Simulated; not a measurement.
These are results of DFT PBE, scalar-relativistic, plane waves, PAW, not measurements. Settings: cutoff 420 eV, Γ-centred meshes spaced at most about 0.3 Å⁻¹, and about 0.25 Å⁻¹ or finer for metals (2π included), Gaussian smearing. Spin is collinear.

Each guess is relaxed in cell and atoms at zero pressure, on a coarse mesh first where it starts far from rest and then on a converged one. The steps can't lower the symmetry of the start, but it can rise. Energies are static (0 K, no zero-point motion).

Two unrelaxed guesses for PdRhC₄N₄:

Guess 1. (collinear spin from parallel moments)

```xyz
10
Lattice="5.9086 0.0000 0.0000 0.0000 5.9086 0.0000 0.0000 0.0000 5.9086" Properties=species:S:1:pos:R:3 pbc="T T T"
Pd    2.9543    2.9543    2.9543
Rh    0.0000    0.0000    0.0000
C     1.1068    1.1068    1.1068
C     1.1068    4.8018    4.8018
C     4.8018    1.1068    4.8018
C     4.8018    4.8018    1.1068
N     1.7823    1.7823    1.7823
N     1.7823    4.1263    4.1263
N     4.1263    1.7823    4.1263
N     4.1263    4.1263    1.7823
```

Guess 2. (collinear spin from parallel moments)

```xyz
10
Lattice="5.9069 0.0000 0.0000 0.0000 5.9069 0.0000 0.0000 0.0000 5.9069" Properties=species:S:1:pos:R:3 pbc="T T T"
Pd    0.0000    0.0000    0.0000
Rh    2.9534    2.9534    2.9534
C     1.1189    1.1189    1.1189
C     1.1189    4.7880    4.7880
C     4.7880    1.1189    4.7880
C     4.7880    4.7880    1.1189
N     1.7944    1.7944    1.7944
N     1.7944    4.1125    4.1125
N     4.1125    1.7944    4.1125
N     4.1125    4.1125    1.7944
```

Question: Where do they end, and which end is lower?

Answer: Guess 1 ends lower, by 32 meV/atom. Guess 1: P-43m at 20.6 Å³/atom → P-43m at 21.7 Å³/atom; Guess 2: P-43m at 20.6 Å³/atom → P-43m at 21.5 Å³/atom. The shortest distance is 1.18 Å (C–N) in the end of guess 1 and 1.18 Å (C–N) in the end of guess 2. End of guess 1. Conventional cell: a = 6.011 Å. Rh is surrounded by 4 C at 1.96 Å; C is surrounded by 1 N at 1.18 Å and 1 Rh at 1.96 Å; Pd is surrounded by 4 N at 2.07 Å; around N lie 1 C at 1.18 Å and 1 Pd at 2.07 Å. End of guess 2. Conventional cell: a = 5.994 Å. Around Rh lie 4 N at 1.98 Å; around C lie 1 N at 1.18 Å and 1 Pd at 2.02 Å; around Pd lie 4 C at 2.02 Å; around N lie 1 C at 1.18 Å and 1 Rh at 1.98 Å.

Ends held by symmetry can be saddle points. Even the lowest of the cells shown lies +0.81 eV/atom against the elements. The magnetic state reached may not be the lowest. Some types were kept out of the candidates beforehand, so the set may lack a known form.
